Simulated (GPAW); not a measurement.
Runs of GPAW 26.7.0 on TePd. Symmetry: Pm-3m, No. 221, cubic system. The conventional cell has a = 3.631 Å, b = 3.631 Å, c = 3.631 Å, α = 90.00°, β = 90.00°, γ = 90.00°. Pd (site symmetry m-3m) has 8 Te at 3.14 Å as nearest neighbours. Te (site symmetry m-3m) is surrounded by 8 Pd at 3.14 Å. Measurements of this composition are mostly on another form, of space group No. 194.

| level | potentials or basis | spin | U | fixed moment (μB) | gap on the mesh (eV) | pressure (GPa) | moment (μB) |
| --- | --- | --- | --- | --- | --- | --- | --- |
| PBEsol+U | PAW data sets generated in the run's folder for this functional, pw | collinear, ferromagnetic start | Pd d U = 6 eV | - | none | (a) | 0.08 |
| PBE+U | GPAW PAW data sets (gpaw-data 1.2.1), pw | collinear, ferromagnetic start | Pd d U = 6 eV | - | none | -9.7 | 0.08 |
| PBEsol+U | PAW data sets generated in the run's folder for this functional, pw | collinear, ferromagnetic start | Pd d U = 3 eV | 2.0 | - | -6.2 | 2.00 |
| PBE+U | GPAW PAW data sets (gpaw-data 1.2.1), pw | off | Pd d U = 6 eV | - | none | -9.7 | - |

Alike in all rows: task single point; cell as given; k mesh 5 × 5 × 5; cutoff (eV) 600; smearing gaussian 0.05 eV.

Problem. Fill in the values left out.

Solution. (a) -13.8.

Caveats: the U is typed as a test and isn't derived for this compound; the total moment is fixed, so each spin has its own Fermi level (some runs); U without spin polarisation on a metal has little footing (some runs).

A k mesh can miss the band edges, and the runs leave out spin-orbit coupling on Pd, Te.

A gap of «none» marks a metal or a gap under the smearing width.

Wall time of the runs with 2 atoms in the input: PBE+U single point (2 runs), 6.9 to 14 s each; PBEsol+U single point (2 runs), 22 to 26 s each. They ran on one thread of Intel Xeon Platinum 8488C (Sapphire Rapids). The times give a sense of scale, and aren't a controlled comparison. The hosts were shared with other jobs.
